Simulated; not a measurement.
input.yaml

```yaml
crystal:
  lattice:
    - [7.4866337544, 0.0, 0.0]
    - [0.0, 7.4866337544, 0.0]
    - [0.0, 0.0, 7.4866337544]
  atoms:
    - { symbol: Sr, position: [0.0, 1.0, 1.0] }
    - { symbol: Sr, position: [0.5, 0.5, 0.5] }
    - { symbol: Sr, position: [0.25, 0.0, 0.5] }
    - { symbol: Sr, position: [0.75, 0.0, 0.5] }
    - { symbol: Sr, position: [0.5, 0.25, 1.0] }
    - { symbol: Sr, position: [0.5, 0.75, 0.0] }
    - { symbol: Sr, position: [1.0, 0.5, 0.25] }
    - { symbol: Sr, position: [1.0, 0.5, 0.75] }
hamiltonian:
  xc: pbesol
  pseudopotentials:
    kind: paw
    paw:
      Sr: "pseudopotentials/Sr.paw"
basis:
  ecutwfc: 420
  fft_grid_basis: typed
kpoints:
  mp_grid: { grid: [5, 5, 5], shift: [0, 0, 0] }
magnetization:
  spin_polarized: false
scf:
  occupations: { method: fermi_dirac, width: 0.1 }
```

Output

```
Warning: the record states the generating functional pbe (its physics header spells it `PBE`), which answers neither for hamiltonian.xc's functional nor for the pbesol family's — results may be inconsistent (PPs are generated against a specific XC)
Engine: dft, aarch64-unknown-linux-gnu
Pseudopotentials: kind: paw
Pseudopotential: Sr, paw, valence charge 10, recommended cutoff 420 eV (normal) 
Functional definition: PBEsol
  exchange = pbesol_x
  correlation = pbesol_c
Crystal: 8 atoms, lattice volume = 419.623 Å³
Basis set: ecut = 420 eV, 8217 PW (Γ)
Bands: 48, of which v1, the nominal top of the filled ones, is band 40 counted from 1 (39 counted from 0)
Symmetry: 48 space group operations
Space group: Pm-3n (ITA 223), of the structure as read, at distance tolerance 7.5e-5 Å
k-points: 10 of 125
Non-local potential: Sr, projectors of the file, l = 0: 3, l = 1: 2, l = 2: 2
PAW form: soft (Blöchl's): semilocal exchange-correlation on the pseudo side does not see the compensation charge
PAW frozen core: Sr, regenerated for the run's functional, and the local potential with it (the file was generated under x = pbe(κ = 0.804, μ = 0.2195149727645171), c = pbe(β = 0.06672455060314922))
PAW one-centre angular grid: Sr, 110 points (default); XC on 64 Gauss nodes
Initial density: superposition of atomic densities (neutral atoms: chi_scale 0, normalization atom), corrected by the library's trained network
Initial wavefunctions: pseudopotential atomic-orbital guess
Functional: x = pbesol(κ = 0.804, μ = 0.12345679012345678), c = pbesol(β = 0.046)
SCF iter   1: F=—  HF=-27937.574048 eV  |F-HF|=—  |Δ(HF+E_count)|=         —  Δρ=1.50e-3  dr2=1.82e-2  ethr=1.77e-3  ⟨swp⟩=14.9  Hψ=6270  notcnv=0
automatic band count: the SCF goes on with 56 bands, as 48 were too few: the levels above may hold too much charge
SCF iter   2: F=—  HF=-27937.573997 eV  |F-HF|=—  |Δ(HF+E_count)|=   5.08e-5  Δρ=9.28e-4  dr2=8.52e-3  ethr=2.27e-5  ⟨swp⟩=2.0  Hψ=762  notcnv=0
SCF iter   3: F=—  HF=-27937.572426 eV  |F-HF|=—  |Δ(HF+E_count)|=   1.57e-3  Δρ=2.22e-4  dr2=1.21e-4  ethr=1.06e-5  ⟨swp⟩=3.0  Hψ=1041  notcnv=0
SCF iter   4: F=—  HF=-27937.572436 eV  |F-HF|=—  |Δ(HF+E_count)|=   9.55e-6  Δρ=5.20e-5  dr2=1.55e-5  ethr=1.51e-7  ⟨swp⟩=2.6  Hψ=1063  notcnv=0
SCF iter   5: F=—  HF=-27937.571567 eV  |F-HF|=—  |Δ(HF+E_count)|=   8.69e-4  Δρ=2.03e-5  dr2=3.04e-6  ethr=1.93e-8  ⟨swp⟩=1.2  Hψ=564  notcnv=0
SCF iter   6: F=—  HF=-27937.571567 eV  |F-HF|=—  |Δ(HF+E_count)|=   1.79e-7  Δρ=7.12e-6  dr2=2.89e-7  ethr=3.80e-9  ⟨swp⟩=1.6  Hψ=586  notcnv=0
SCF iter   7: F=-27937.571567 eV  HF=-27937.571567 eV  |F-HF|=2.86e-9  |Δ(HF+E_count)|=   2.82e-8  Δρ=1.30e-6  dr2=6.41e-9  ethr=1.25e-10  ⟨swp⟩=3.0  Hψ=1081  notcnv=0
SCF 1 converged in 7 iterations: F = -27937.571567 eV  dr2 = 6.41e-9
SCF converged after 7 iterations
Free energy (F): -27937.571567 eV
Harris-Foulkes:  -27937.571567 eV  (|F-HF|=2.86e-9)
Internal energy: -27937.299744 eV  (E = F + TS)
E sigma→0 (E₀):  -27937.435655 eV
Entropy (-TS):   -0.271823 eV (-33.978 meV/atom)
Fermi energy:    5.301790 eV
--- Per-component energies (eV) ---
  E_band       = -1062.893768
  E_kinetic    = 1934.368620
  E_local      = -6091.616359  (includes V_loc(G=0)·N_el)
  E_nonlocal   = 1634.527266
  E_hartree    = 1531.815641
  E_xc         = -1356.713281
  E_vxc        = -1270.064063  (∫ρ·V_xc dr)
  E_paw        = -21156.631741  (= ΣΔE_a)
  E_vpaw       = -333.744922  (= ΣTr[D̂ρ^β])
  E_aug_tail   = -0.000011  (compensation charges beyond the density's cutoff)
  E_ewald      = -4434.124658
  E_core_change = 1.074779  (= ΣΔE_core)
  E_smearing   = -0.271823  (= −TS)
  E_closure    = -0.000000  (closes the sum)
  Σ components = -27937.571567   (vs F -27937.571567, Δ=0.00e0)
```

Command:

```sh
dft run input.yaml --threads 4 --pin off --max-ram 8192MiB --backend cpu --events-out ev --progress --plain --runs-dir out
```

On 4 threads of Arm Neoverse V2 (shared host) this took about 3.5 s of wall time and 13 s of CPU time, with 0.8 GiB at the peak.
